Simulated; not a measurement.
Computed with an electronic-structure code (plane waves, PAW, 500 eV cutoff): r²SCAN, scalar-relativistic, no spin polarisation, Γ-centred 10×10×10 mesh, 0.05 eV Gaussian smearing; PAW files: the program's generated set soft_2.

A crystal of composition XP, relaxed at this level of theory, gives this pattern between 10° and 80°.

Cu Kα1 powder pattern (kinematic, no thermal factors).
```
2θ (°)  relative intensity
 25.39                  73
 29.40                 100
 42.06                  74
 49.77                  36
 52.14                  26
 60.99                  12
 67.14                  15
 69.13                  33
 76.85                  25
```

Question: Which lattice and cell does the pattern come from?

Answer: Cubic, space group Fm-3m (No. 225), a = 6.072 Å, b = 6.072 Å, c = 6.072 Å, α = 90.00°, β = 90.00°, γ = 90.00°. The line positions fix the lattice at most, not the space group, and lines under 1 % of the strongest aren't listed; this is the group of the computed cell.

The calculation on XP, where X is one element, gave:

```yaml
Band_gap: 0.11 eV (close to the smearing width)
Smallest_direct_gap: 0.35 eV
Bader_charges: X 1.73; P -1.73 e
f_electrons_orthogonalised_atomic_orbitals: X 0.18
Formation_energy_from_the_elements_0_K_uncorrected: -1.82 eV/atom
Bulk_modulus_Birch–Murnaghan: 76 GPa
Pressure_derivative_B0′: 3.9
Shear_modulus_Hill: 48 GPa
Young's_modulus: 118 GPa
Poisson's_ratio: 0.24
Elastically_stable: yes
```

Sites: X on 4b, P on 4a.

Question: Which element is X?
A. Ba
B. Cs
C. La
D. Ce

Answer: C. X is La, so the compound is LaP.

The start was a prototype's sites filled with these elements; the Crystallography Open Database holds the compound in this structure.

For elements this heavy, spin–orbit coupling would shift levels and gaps; it isn't included here.

Wall time of the runs with 2 atoms in the input, where recorded: r2SCAN single point (6 runs), 0.99 to 4.9 s each; r2SCAN elastic-constant run, 11 s. They ran on 2 threads of AMD EPYC 9R45 (Zen 5). Launch command: `dft run input.yaml --threads 2 --pin off --max-ram 3072MiB --backend cpu --events-out ev --progress --plain --runs-dir out`. The times give a sense of scale, and aren't a controlled comparison. The hosts were shared with other jobs. The program was a development build.
